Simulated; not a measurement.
The calculation used DFT PBE, scalar-relativistic, plane waves, PAW. All cells share a 420 eV cutoff and Γ-centred k meshes spaced at most about 0.3 Å⁻¹ (2π included). No spin polarisation.

All energies are static (0 K, no zero-point motion).

Problem. Order these relaxed structures of ScAl₃N₄ by energy, lowest first, with the energy over the lowest of them.
A. Space group P3m1 (No. 156), trigonal, a = 3.158 Å, c = 10.314 Å. Sc has 3 N at 2.03 Å, 3 N at 2.56 Å and 3 Al at 3.10 Å; around Al on its first site lie 4 N at 1.86–1.93 Å; Al on its second site has 4 N at 1.89–1.96 Å and 3 Sc at 3.10 Å; N on its first site is surrounded by 1 Al at 1.86 Å and 3 Sc at 2.03 Å; 4 more sites not described.
B. Space group Pm-3m (No. 221), cubic, a = 4.216 Å. Around Sc lie 6 N at 2.11 Å and 12 Al at 2.98 Å; Al is surrounded by 6 N at 2.11 Å, 4 Sc at 2.98 Å and 8 Al at 2.98 Å; around N on a site of symmetry 4/mmm lie 2 Sc at 2.11 Å and 4 Al at 2.11 Å; N on a site of symmetry m-3m has 6 Al at 2.11 Å.
C. Space group I4/mmm (No. 139), tetragonal, a = 4.254 Å, c = 8.258 Å. Around Sc lie 6 N at 2.13–2.17 Å and 12 Al at 2.96–3.01 Å; Al on a site of symmetry 4/mmm is surrounded by 2 N at 1.96 Å, 4 N at 2.13 Å, 8 Al at 2.96 Å and 4 Sc at 3.01 Å; around Al on a site of symmetry -4m2 lie 6 N at 2.06–2.13 Å, 4 Sc at 2.96 Å and 8 Al at 2.96–3.01 Å; N on a site of symmetry 4mm has 1 Al at 1.96 Å, 4 Al at 2.13 Å and 1 Sc at 2.17 Å; 1 more site not described.
D. Space group Pmn2_1 (No. 31), orthorhombic, a = 6.483 Å, b = 5.610 Å, c = 5.065 Å. Sc is surrounded by 4 N at 2.08–2.17 Å, 1 N at 2.90 Å and 12 Al at 3.11–3.25 Å; around Al on a site of symmetry m lie 4 N at 1.89–1.94 Å, 4 Sc at 3.12–3.24 Å, 8 Al at 3.14–3.32 Å and 1 N at 3.16 Å; Al on a site of symmetry 1 is surrounded by 4 N at 1.90–1.95 Å, 4 Sc at 3.11–3.25 Å, 7 Al at 3.12–3.25 Å and 1 N at 3.16 Å; N on a site of symmetry m is surrounded by 3 Al at 1.91 Å and 1 Sc at 2.09 Å; 2 more sites not described.
E. Space group P-43m (No. 215), cubic, a = 4.529 Å. Sc is surrounded by 4 N at 2.06 Å; Al is surrounded by 4 N at 1.93 Å; N is surrounded by 3 Al at 1.93 Å and 1 Sc at 2.06 Å.

Solution. D (0 meV/atom), A (19 meV/atom), E (72 meV/atom), C (148 meV/atom), B (187 meV/atom). Counting N atoms around Al and Sc (those within 1.25 times the shortest such distance or 1.15 times the sum of covalent radii, 1.27 where that leaves under three; a plus sign parts nearer from farther groups): D has Sc 4, Al 4; A has Sc 3+3, Al 4; E has Sc 4, Al 4; C has Sc 6, Al 6; B has Sc 6, Al 6. All come from invented guesses.

Cells relaxed within their symmetry can be saddle points. Some candidate types were left out of the draw beforehand, so a known form may be missing.
